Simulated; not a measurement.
# The graphene monolayer under a gate

Wanted: Fermi level and gate voltage of the graphene monolayer as it is charged.

Program: an electronic-structure code. Level of theory: plane-wave DFT, PBE-D3(BJ), built-in PAW. Results are calculated unless marked as measured.

### Step 1. Starting point

The cell holds 2 atoms: 2 C. Its edges and angles: a = 2.467 Å, b = 2.467 Å, c = 31.000 Å, α = 90.0°, β = 90.0°, γ = 120.0°. Vacuum lies along c.

Coordinates:

```cif
data_structure
_symmetry_space_group_name_H-M 'P 1'
_symmetry_Int_Tables_number 1
_cell_length_a 2.4670
_cell_length_b 2.4670
_cell_length_c 31.0000
_cell_angle_alpha 90.000
_cell_angle_beta 90.000
_cell_angle_gamma 120.000
_cell_volume 163.39
loop_
_atom_site_label
_atom_site_type_symbol
_atom_site_fract_x
_atom_site_fract_y
_atom_site_fract_z
_atom_site_occupancy
C1 C 0.66667 0.33333 0.50000 1
C2 C 0.33333 0.66667 0.50000 1
```

### Step 2. Relaxing the slab

The starting cell is a guess, so the in-plane lattice and the atoms are relaxed first, with the slab cut off from its images along the normal.

The input, input.yaml:

```yaml
crystal:
  lattice:
    - [2.467, 0.0, 0.0]
    - [-1.2335, 2.1364846711, 0.0]
    - [0.0, 0.0, 31.0]
  atoms:
    - { symbol: C, position: [0.6666666667, 0.3333333333, 0.5] }
    - { symbol: C, position: [0.3333333333, 0.6666666667, 0.5] }
  periodic: [true, true, false]
kpoints:
  mp_grid: { grid: [18, 18, 1] }
hamiltonian:
  xc: pbe
  dispersion: d3bj
scf:
  occupations: { method: fermi_dirac, width: 0.05 }
  convergence: { dr2_threshold: 1.0e-09 }
relax:
  f_tol: 0.004
  max_steps: 90
  cell: {}
output:
  write_potential: true
  write_density: true
  volumetric_format: npy
```

Started as:

```bash
dft run input.yaml --threads 4 --pin off --max-ram 8192MiB --backend cpu --events-out ev --progress --plain --runs-dir out
```

Numbers of over 12 decimals in the logs are rounded to 6 here.

Log:

```text
Warning: relax.cell: scf.convergence.dr2_threshold = 1e-9 eV is looser than the 2e-10 eV advised for a relaxation that steers and ends on the stress (1e-10 eV for each atom of the cell: 2). What an SCF threshold leaves in a stress goes as its square root, and in the free energy as the threshold itself, and one threshold admits the most on a small cell: [figures from the program's tests cut] Set scf.convergence.dr2_threshold to 2e-10 eV or tighter. The threshold is an SCF's pass mark: one that does not reach it within its budget of iterations ends unconverged, or closes short of it on a stop that the run arms, and scf.convergence.dr2_threshold's page says what that costs each kind of run
Engine: dft, aarch64-unknown-linux-gnu
Pseudopotentials: kind: paw
Pseudopotential: C, paw, valence charge 4, recommended cutoff 420 eV (normal), C.paw
Functional definition: PBE
  parameter kappa = 0.804
  parameter beta = 0.066725
  exchange = pbe_x(kappa = kappa, mu = beta*pi^2/3)
  correlation = pbe_c(beta = beta)
Crystal: 2 atoms, lattice volume = 163.392 Å³
Basis set: ecut = 420 eV, 3073 PW (Γ), exchange–correlation on 36×36×432 points (8 copies of the dense FFT grid, shifted against one another)
Bands: 8, of which v1, the nominal top of the filled ones, is band 4 counted from 1 (3 counted from 0)
Symmetry: 24 space group operations
Space group: P6/mmm (ITA 191), of the structure as read, at distance tolerance 5.5e-5 Å
k-points: 37 of 324
Non-local potential: C, projectors of the file, l = 0: 2, l = 1: 2, l = 2: 1
PAW form: soft (Blöchl's): semilocal exchange-correlation on the pseudo side does not see the compensation charge
PAW one-centre angular grid: C, 110 points (default); XC on 64 Gauss nodes
Initial density: superposition of atomic densities (neutral atoms: chi_scale 0, normalization atom), corrected by the library's trained network
Initial wavefunctions: pseudopotential atomic-orbital guess
Functional: x = pbe(κ = 0.804, μ = 0.219515), c = pbe(β = 0.066725)
SCF iter   1: F=—  HF=-502.061256 eV  |F-HF|=—  |Δ(HF+E_count)|=         —  Δρ=1.39e-3  dr2=2.74e-3  ethr=1.77e-3  ⟨swp⟩=8.3  Hψ=2943  notcnv=0
preconditioner: auto → LDOS  [metal: Δε(μ)=0.000 eV  Ē_g=16.196 eV  σ=0.050 eV  W_gap=0.00  n_scr=16 (ndim 8)  ℏωp=8.2 eV  f_vac=0.847  D(μ)=0.12/eV (n_scr^D=2)  β→1.0]
SCF iter   2: F=—  HF=-502.061244 eV  |F-HF|=—  |Δ(HF+E_count)|=   1.18e-5  Δρ=3.41e-4  dr2=2.39e-4  ethr=3.43e-5  ⟨swp⟩=4.7  Hψ=1175  notcnv=0
SCF iter   3: F=—  HF=-502.061168 eV  |F-HF|=—  |Δ(HF+E_count)|=   7.62e-5  Δρ=5.57e-5  dr2=2.95e-6  ethr=2.98e-6  ⟨swp⟩=2.8  Hψ=686  notcnv=0
SCF iter   4: F=—  HF=-502.061204 eV  |F-HF|=—  |Δ(HF+E_count)|=   3.59e-5  Δρ=5.02e-6  dr2=3.62e-8  ethr=3.69e-8  ⟨swp⟩=3.4  Hψ=730  notcnv=0
SCF iter   5: F=—  HF=-502.061212 eV  |F-HF|=—  |Δ(HF+E_count)|=   8.91e-6  Δρ=1.03e-6  dr2=1.60e-9  ethr=4.53e-10  ⟨swp⟩=3.2  Hψ=526  notcnv=0
SCF iter   6: F=-502.061212 eV  HF=-502.061212 eV  |F-HF|=3.41e-12  |Δ(HF+E_count)|=   2.74e-9  Δρ=4.50e-8  dr2=7.07e-12  ethr=1.25e-11  ⟨swp⟩=10.2  Hψ=1714  notcnv=0
SCF 1 converged in 6 iterations: F = -502.061212 eV  dr2 = 7.07e-12
  greatest PAW one-centre occupation: 0.672 electrons in one spin orbital (limit 2), on the C atom at site 1 (counted from 0), in its partial waves of l = 0
relax step   1: F+E_penalty+E_count = -502.06121244 eV  Δ(F+E_penalty+E_count) = +0.000e0 eV  max|allowed force component| = 5.366e-16 eV/Å  Δτ_max = 0.0000 Å  P = -0.220 N/m  Ω = 163.392 Å³  fix = [c, alpha, beta]  reactions: c -0.000 N/m  (6 SCF iters, accepted)
Crystal: 2 atoms, lattice volume = 163.287 Å³
Initial density: handed on by an earlier stage of this run
Initial wavefunctions: those handed on with the density
iter 1 solved again at ethr=1.09e-7 eV; its pass at ethr=3.10e-3 eV (dr2=8.75e-6 eV) is discarded
SCF iter   1: F=—  HF=-502.061258 eV  |F-HF|=—  |Δ(HF+E_count)|=         —  Δρ=6.91e-5  dr2=8.69e-6  ethr=1.09e-7  ⟨swp⟩=2.7  Hψ=2150  notcnv=0
preconditioner: auto → LDOS  [metal: Δε(μ)=0.000 eV  Ē_g=16.154 eV  σ=0.050 eV  W_gap=0.00  n_scr=16 (ndim 8)  ℏωp=8.2 eV  f_vac=0.858  D(μ)=0.12/eV (n_scr^D=2)  β→1.0]
SCF iter   2: F=—  HF=-502.061273 eV  |F-HF|=—  |Δ(HF+E_count)|=   1.50e-5  Δρ=2.72e-5  dr2=1.28e-6  ethr=1.09e-7  ⟨swp⟩=2.1  Hψ=552  notcnv=0
SCF iter   3: F=—  HF=-502.061281 eV  |F-HF|=—  |Δ(HF+E_count)|=   7.45e-6  Δρ=1.23e-6  dr2=2.10e-9  ethr=1.61e-8  ⟨swp⟩=3.0  Hψ=548  notcnv=0
SCF iter   4: F=-502.061281 eV  HF=-502.061281 eV  |F-HF|=2.78e-10  |Δ(HF+E_count)|=   5.65e-8  Δρ=1.73e-7  dr2=7.34e-11  ethr=1.25e-11  ⟨swp⟩=9.9  Hψ=1686  notcnv=0
SCF 2 converged in 4 iterations: F = -502.061281 eV  dr2 = 7.34e-11
relax step   2: F+E_penalty+E_count = -502.06128056 eV  Δ(F+E_penalty+E_count) = -6.813e-5 eV  max|allowed force component| = 3.701e-16 eV/Å  Δτ_max = 0.0000 Å  P = -0.081 N/m  Ω = 163.287 Å³  energy of the carried Pulay correction = +3.638e-5 eV  fix = [c, alpha, beta]  reactions: c -0.000 N/m  (4 SCF iters, accepted)
Crystal: 2 atoms, lattice volume = 163.226 Å³
iter 1 solved again at ethr=3.70e-8 eV; its pass at ethr=3.10e-3 eV (dr2=2.96e-6 eV) is discarded
SCF iter   1: F=—  HF=-502.061282 eV  |F-HF|=—  |Δ(HF+E_count)|=         —  Δρ=4.03e-5  dr2=2.94e-6  ethr=3.70e-8  ⟨swp⟩=2.6  Hψ=2154  notcnv=0
preconditioner: auto → LDOS  [metal: Δε(μ)=0.000 eV  Ē_g=16.155 eV  σ=0.050 eV  W_gap=0.00  n_scr=16 (ndim 8)  ℏωp=8.2 eV  f_vac=0.858  D(μ)=0.12/eV (n_scr^D=2)  β→1.0]
SCF iter   2: F=—  HF=-502.061298 eV  |F-HF|=—  |Δ(HF+E_count)|=   1.60e-5  Δρ=1.58e-5  dr2=4.33e-7  ethr=3.68e-8  ⟨swp⟩=2.1  Hψ=495  notcnv=0
SCF iter   3: F=—  HF=-502.061307 eV  |F-HF|=—  |Δ(HF+E_count)|=   9.17e-6  Δρ=6.36e-7  dr2=5.20e-10  ethr=1.25e-11  ⟨swp⟩=9.6  Hψ=2163  notcnv=0
SCF iter   4: F=-502.061307 eV  HF=-502.061307 eV  |F-HF|=6.17e-11  |Δ(HF+E_count)|=   3.22e-8  Δρ=4.18e-8  dr2=1.09e-12  ethr=6.50e-12  ⟨swp⟩=6.7  Hψ=1665  notcnv=0
SCF 3 converged in 4 iterations: F = -502.061307 eV  dr2 = 1.09e-12
relax step   3: F+E_penalty+E_count = -502.06130679 eV  Δ(F+E_penalty+E_count) = -2.623e-5 eV  max|allowed force component| = 6.106e-16 eV/Å  Δτ_max = 0.0000 Å  P = +0.000 N/m  Ω = 163.226 Å³  energy of the carried Pulay correction = +5.762e-5 eV  fix = [c, alpha, beta]  reactions: c +0.000 N/m  (4 SCF iters, accepted)
Initial wavefunctions: pseudopotential atomic-orbital guess (no wavefunctions were taken with the density)
iter 1 solved again at ethr=2.62e-7 eV; its pass at ethr=3.10e-3 eV (dr2=2.09e-5 eV) is discarded
SCF iter   1: F=—  HF=-502.061224 eV  |F-HF|=—  |Δ(HF+E_count)|=         —  Δρ=2.12e-6  dr2=8.78e-10  ethr=2.62e-7  ⟨swp⟩=5.0  Hψ=4264  notcnv=0
eigensolver tolerance schedule: the retry pair's looser diagonalisation over-reported the residual by 23827.22 of it (diagonalisation noise at an unbounded share of the residual, at the tolerance the schedule requests for it); recorded, not acted on — ethr = c·dr2/N_el stays at c = 1.0e-1
preconditioner: auto → LDOS  [metal: Δε(μ)=0.000 eV  Ē_g=16.152 eV  σ=0.050 eV  W_gap=0.00  n_scr=16 (ndim 8)  ℏωp=8.2 eV  f_vac=0.858  D(μ)=0.12/eV (n_scr^D=2)  β→1.0]
SCF iter   2: F=—  HF=-502.061251 eV  |F-HF|=—  |Δ(HF+E_count)|=   2.75e-5  Δρ=2.75e-7  dr2=2.67e-11  ethr=1.10e-11  ⟨swp⟩=17.7  Hψ=2883  notcnv=0
SCF iter   3: F=-502.061251 eV  HF=-502.061251 eV  |F-HF|=9.55e-12  |Δ(HF+E_count)|=  1.51e-10  Δρ=1.77e-8  dr2=2.76e-13  ethr=1.00e-12  ⟨swp⟩=5.4  Hψ=1484  notcnv=0
SCF 4 converged in 3 iterations: F = -502.061251 eV  dr2 = 2.76e-13
relax step   4: F+E_penalty+E_count = -502.06125127 eV  Δ(F+E_penalty+E_count) = +5.552e-5 eV  max|allowed force component| = 3.886e-16 eV/Å  Δτ_max = 0.0000 Å  P = -0.002 N/m  Ω = 163.226 Å³  fix = [c, alpha, beta]  reactions: c -0.000 N/m  stress off target by 1.97e-3 N/m on what of the cell is left free  SCF on the basis re-selected at this cell (its energy is not comparable with the rows above)  (3 SCF iters)
basis re-selected at this cell: Δ(F+E_penalty+E_count) = +5.552e-5 eV, ΔP = -0.002 N/m vs the last step (what re-selecting the basis moved, of the pressure what is left beyond the Pulay correction that the steps carried, after the strain that the cell walked since its last selection, with what the two solves' SCF thresholds leave and, on support functions, any second-order correction that the steps lacked; it is no m [...]
WARN: The output density's exchange-correlation potential varies sharply where the density is thin. Do not read a vacuum level from v_tot or v_xc, or from such a field of the output density. On a cell that repeats whose density bears no net charge and no dipole along the vacuum's axis use v_es (v_loc + v_h of the components); under efield.dipole_correction with no amplitude use v_es + v_field, which holds any externa [...]
SCF converged after 3 iterations
Free energy (F): -502.061251 eV
Harris-Foulkes:  -502.061251 eV  (|F-HF|=9.55e-12)
Internal energy: -502.060396 eV  (E = F + TS)
E sigma→0 (E₀):  -502.060823 eV
Entropy (-TS):   -0.000856 eV (-0.428 meV/atom)
Fermi energy:    -4.243916 eV
--- Per-component energies (eV) ---
  E_band       = -107.160836
  E_kinetic    = 181.656123
  E_local      = -8123.254753  (includes V_loc(G=0)·N_el)
  E_nonlocal   = 54.581574
  E_hartree    = 3956.103786
  E_xc         = -95.927990
  E_vxc        = -118.750626  (∫ρ·V_xc dr)
  E_paw        = -198.682718  (= ΣΔE_a)
  E_vpaw       = -13.600758  (= ΣTr[D̂ρ^β])
  E_aug_tail   = 0.000015  (compensation charges beyond the density's cutoff)
  E_ewald      = 3723.640691
  E_disp       = -0.177123  (pairwise vdW)
  E_smearing   = -0.000856  (= −TS)
  E_closure    = -0.000000  (closes the sum)
  Σ components = -502.061251   (vs F -502.061251, Δ=0.00e0)
--- Forces (eV/Å), atoms counted from 1 ---
  atom   1  C      0.00000000     0.00000000     0.00000000
  atom   2  C      0.00000000    -0.00000000    -0.00000000
  max |Σ_I F_I| component: 7.40e-17 eV/Å
--- 2D stress c σ (N/m, compression-positive) ---
       -0.001975      -0.000000       0.000000
        0.000000      -0.001975       0.000000
        0.000000       0.000000      -0.000000
  P = ½ c Tr σ = -0.0020 N/m
--- Band table (eV; the first three rows and the last of 37) ---
  k-point 0: bands = ["-23.7692", "-11.8670", "-7.2922", "-7.2922", "-0.9840", "-0.2225", "0.2189", "0.3386"]
  k-point 1: bands = ["-23.6964", "-11.7797", "-7.5903", "-7.4488", "-0.8850", "-0.1220", "0.3205", "0.4399"]
  k-point 2: bands = ["-23.4781", "-11.5190", "-8.4087", "-7.8650", "-0.5881", "0.1793", "0.6252", "0.7438"]
  k-point 36: bands = ["-16.8508", "-16.8508", "-14.8154", "-4.2439", "-4.2439", "6.3709", "8.6300", "8.6300"]
  the weakly bound empty levels are not read free of the cell's end (no_gap_told)
--- Relaxed structure (3 steps of the walk, 3 accepted, 1 SCFs on fresh bases) ---
  F+E_penalty+E_count = -502.06125127 eV   max|allowed force component| = 3.886e-16 eV/Å   (the final SCF, on the basis selected at the relaxed cell)
  cell:  # Å, volume = 163.2259 Å³
    - [2.465746, 0, 0]
    - [-1.232873, 2.135399, 0]
    - [0, 0, 31.0]
  atoms:
    - { symbol: C, position: [0.666667, 0.333333, 0.5] }
    - { symbol: C, position: [0.333333, 0.666667, 0.5] }
```

Elapsed: 3.2 s, on 4 threads of Arm Neoverse V2, shared host; peak memory 0.42 GiB; 9.6 s of CPU time.

Little changed from the start: no atom moved by 0.005 Å and no cell edge by 0.1 %.

This step gave:

```yaml
energy_at_zero_smearing: -502.0608 eV
```

The lattice constant a goes from 2.467 to 2.466 Å.

(Part 1 of 4 ends here.)

[Logs are printed without paths, hosts, clocks, repeated set-up lines and the standing remarks that a program may print on its own settings, such as how far it seeks lower states.]

[Hosts, paths, dates, database ids (printed as entryN), source tags and the programs' standing remarks are cut or masked in the printed files.]

[Maps of the electrostatic potential energy from the program leave out the sawtooth potential of an applied field or a dipole correction, so their vacuum need not be flat; planar profiles and work functions include it.]
